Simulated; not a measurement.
# CdGa$_{2}$Se$_{4}$: settings compared

Launch command:

```bash
dft run input.yaml --threads 1 --pin off --max-ram 2560MiB --backend cpu --events-out ev --progress --plain --runs-dir out
```

input.yaml:

```yaml
crystal:
  lattice:
    - [0.0, 5.770185, 0.0]
    - [5.770185, 0.0, 0.0]
    - [2.885093, 2.885093, -5.212415]
  atoms:
    - { symbol: Ga, position: [0.5, 0.5, 0.0] }
    - { symbol: Ga, position: [0.75, 0.25, 0.5] }
    - { symbol: Cd, position: [0.0, 0.0, 0.0] }
    - { symbol: Se, position: [0.4, 0.41, 0.72] }
    - { symbol: Se, position: [0.59, 0.12, 0.28] }
    - { symbol: Se, position: [0.88, 0.87, 0.72] }
    - { symbol: Se, position: [0.13, 0.6, 0.28] }
  symmetry: { tolerance: 0.0003 }
kpoints:
  mp_grid: { grid: [4, 4, 4], shift: [0, 0, 0] }
magnetization:
  spin_polarized: false
scf:
  occupations: { method: fermi_dirac, width: 0.07 }
hamiltonian:
  pseudopotentials: { kind: paw }
  xc: pbe
basis:
  ecutwfc: 420
output:
  forces: true
  stress: true
  eigenvalues: true
relax:
  max_steps: 40
  cell: {}
```

Origin of the cell: a known structure type with other elements, at an estimated volume, so it need not be a known compound.

Output of this run (shortened):

```
Pseudopotentials: kind: paw
Pseudopotential: Ga, paw, valence charge 13, recommended cutoff 420 eV (normal), Ga.paw
Pseudopotential: Cd, paw, valence charge 20, recommended cutoff 420 eV (normal), Cd.paw
Pseudopotential: Se, paw, valence charge 16, recommended cutoff 420 eV (normal), Se.paw
Functional definition: PBE
  exchange = pbe_x(kappa = kappa, mu = beta*pi^2/3)
  correlation = pbe_c(beta = beta)
Crystal: 7 atoms, lattice volume = 173.548 Å³
Basis set: ecut = 420 eV, 3385 PW (Γ), exchange–correlation on 80×80×90 points (8 copies of the dense FFT grid, shifted against one another)
Bands: 66, of which v1, the nominal top of the filled ones, is band 55 counted from 1 (54 counted from 0)
Symmetry: 4 space group operations
Space group: I-4 (ITA 82), of the structure as read, at distance tolerance 1.7e-3 Å
[… 7 lines left out …]
Initial density: superposition of atomic densities (neutral atoms: chi_scale 0, normalization atom), corrected by the library's trained network
Functional: x = pbe(κ = 0.804, μ = 0.219515), c = pbe(β = 0.066725)
SCF iter   1: F=—  HF=-37700.965169 eV  Δρ=6.76e-4  dr2=5.92e-4  defer=5
SCF iter   2: F=—  HF=-37700.967467 eV  Δρ=3.94e-4  dr2=1.94e-4  defer=10
SCF iter   3: F=—  HF=-37700.967647 eV  Δρ=1.45e-4  dr2=2.66e-5  defer=10
SCF iter   4: F=—  HF=-37700.967736 eV  Δρ=4.96e-5  dr2=4.79e-6  defer=10
SCF iter   5: F=—  HF=-37700.967739 eV  Δρ=2.38e-5  dr2=1.09e-6  defer=10
SCF iter   6: F=—  HF=-37700.967740 eV  Δρ=1.04e-5  dr2=1.59e-7  defer=10
SCF iter   7: F=-37700.967740 eV  HF=-37700.967740 eV  Δρ=2.78e-6  dr2=1.53e-8
relax step   1: F+E_penalty+E_count = -37700.967740 eV  Δ(F+E_penalty+E_count) = +0.000e0 eV  max|allowed force component| = 4.132e-1 eV/Å  Δτ_max = 0.0000 Å  P = +4.972 GPa  Ω = 173.548 Å³ […]
relax step   2: F+E_penalty+E_count = -37701.171584 eV  Δ(F+E_penalty+E_count) = -2.038e-1 eV  max|allowed force component| = 2.036e-1 eV/Å  Δτ_max = 0.0662 Å  P = -0.166 GPa  Ω = 192.978 Å³ […]
relax step   3: F+E_penalty+E_count = -37701.191221 eV  Δ(F+E_penalty+E_count) = -1.964e-2 eV  max|allowed force component| = 5.146e-2 eV/Å  Δτ_max = 0.0386 Å  P = -0.023 GPa  Ω = 189.818 Å³ […]
relax step   4: F+E_penalty+E_count = -37701.193415 eV  Δ(F+E_penalty+E_count) = -2.194e-3 eV  max|allowed force component| = 5.063e-3 eV/Å  Δτ_max = 0.0124 Å  P = +0.005 GPa  Ω = 189.017 Å³ […]
relax step   5: F+E_penalty+E_count = -37701.193799 eV  Δ(F+E_penalty+E_count) = -3.837e-4 eV  max|allowed force component| = 6.857e-3 eV/Å  Δτ_max = 0.0025 Å  P = -0.001 GPa  Ω = 188.974 Å³ […]
relax step   6: F+E_penalty+E_count = -37701.193860 eV  Δ(F+E_penalty+E_count) = -6.125e-5 eV  max|allowed force component| = 1.736e-3 eV/Å  Δτ_max = 0.0010 Å  P = -0.002 GPa  Ω = 189.034 Å³ […]
relax step   7: F+E_penalty+E_count = -37701.196416 eV  Δ(F+E_penalty+E_count) = -2.556e-3 eV  max|allowed force component| = 2.085e-3 eV/Å  Δτ_max = 0.0000 Å  P = -0.006 GPa  Ω = 189.034 Å³  stress off target by 8.11e-3 GPa […]
SCF 7 converged in 8 iterations: F = -37701.196416 eV  dr2 = 4.74e-11
basis re-selected at this cell: Δ(F+E_penalty+E_count) = -2.556e-3 eV, ΔP = -0.004 GPa vs the last step (what re-selecting the basis moved, of the pressure what is left beyond the Pulay corre […]
SCF converged after 8 iterations
Free energy (F): -37701.196416 eV
Harris-Foulkes:  -37701.196416 eV  (|F-HF|=1.38e-10)
Internal energy: -37701.196408 eV  (E = F + TS)
E sigma→0 (E₀):  -37701.196412 eV
Entropy (-TS):   -0.000008 eV (-0.001 meV/atom)
Fermi energy:    6.814808 eV
--- Per-component energies (eV) ---
  E_band       = -2285.055001
  E_kinetic    = 1206.662472
  E_local      = -18642.626240  (includes V_loc(G=0)·N_el)
  E_nonlocal   = -1496.991468
  E_hartree    = 8934.077367
  E_xc         = -729.174278
  E_vxc        = -726.873281  (∫ρ·V_xc dr)
  E_paw        = -15709.964218  (= ΣΔE_a)
  E_vpaw       = -493.378308  (= ΣTr[D̂ρ^β])
  E_aug_tail   = -0.002608  (compensation charges beyond the density's cutoff)
  E_ewald      = -11263.177436
  E_smearing   = -0.000008  (= −TS)
  Σ components = -37701.196416   (vs F -37701.196416, Δ=0.00e0)
--- Forces (eV/Å), atoms counted from 1 ---
  atom   1  Ga    -0.000000     0.000000     0.000000
  atom   2  Ga    -0.000000    -0.000000     0.000000
  atom   3  Cd    -0.000000     0.000000     0.000000
  atom   4  Se    -0.000125     0.002085     0.000193
  atom   5  Se     0.002085     0.000125    -0.000193
  atom   6  Se     0.000125    -0.002085     0.000193
  atom   7  Se    -0.002085    -0.000125    -0.000193
  max |Σ_I F_I| component: 5.64e-17 eV/Å
--- Stress (GPa, compression-positive) ---
       -0.008107       0.000000      -0.000000
       -0.000000      -0.008107      -0.000000
       -0.000000      -0.000000      -0.002284
  P = ⅓ Tr σ = -0.0062 GPa (-0.062 kbar)
--- Relaxed structure (6 steps of the walk, 6 accepted, 1 SCFs on fresh bases) ---
  F+E_penalty+E_count = -37701.196416 eV   max|allowed force component| = 2.085e-3 eV/Å   (the final SCF, on the basis selected at the relaxed cell)
  cell:  # Å, volume = 189.0339 Å³
    - [-6.769e-15, 5.868246, 2.814e-7]
    - [5.868246, -6.769e-15, 2.814e-7]
    - [2.934123, 2.934123, -5.489377]
  atoms:
    - { symbol: Ga, position: [0.500000, 0.500000, 0.0] }
    - { symbol: Ga, position: [0.750000, 0.250000, 0.5] }
    - { symbol: Cd, position: [3.251e-19, -3.700e-19, 0.0] }
    - { symbol: Se, position: [0.399486, 0.410285, 0.724348] }
    - { symbol: Se, position: [0.589715, 0.123834, 0.275652] }
    - { symbol: Se, position: [0.876166, 0.865367, 0.724348] }
    - { symbol: Se, position: [0.134633, 0.600514, 0.275652] }
```

The same input was run again with these changes:

1. `magnetization` { spin_polarized: false } → { spin_polarized: true } (starts: random); `scf.initial_density.chi_scale` default → 0.1; typed moments: Ga1 -4, Ga2 1, Cd3 -4, Se4 -2, Se5 2, Se6 -4, Se7 -4
2. `hamiltonian.pseudopotentials` { kind: paw } → { kind: paw, source: jth }; `scf.eigensolver.kind` default → davidson; `accuracy` default → high
3. `scf.initial_density.chi_scale` default → 0.3
4. `kpoints.mp_grid.grid` [4, 4, 4] → [1, 1, 1]

```
 run            end  SCF iterations  volume (Å³/atom)  max force component (eV/Å)  moment (μB)  ΔE(σ→0) (meV/atom)
base      converged              48             27.00                       0.002            –                   0
   1      converged              68             27.00                       0.002         0.00                0.00
   2  input refused               0                 –                           –            –                   –
   3      converged              56             27.00                       0.002            –                0.00
   4      converged              80             22.28                       0.001            –             -187.05
```

Energies are compared only where functional, datasets, charge and starting cell are the same.

Run 4 relaxed to another structure than the base run, so its differences aren't those of the setting alone.

Not properties of the system: run 4 (too coarse or loose: `kpoints.mp_grid.grid` = [1, 1, 1]).

Caveats of the base run: the relaxation held the start's symmetry, so the end may be a saddle point.

Run 1: a starting moment was lost.

The base run ran for 31 s on 1 thread of AMD EPYC 9B45 (Zen 5) (shared host), peak memory 0.57 GiB, from the program's own first density.
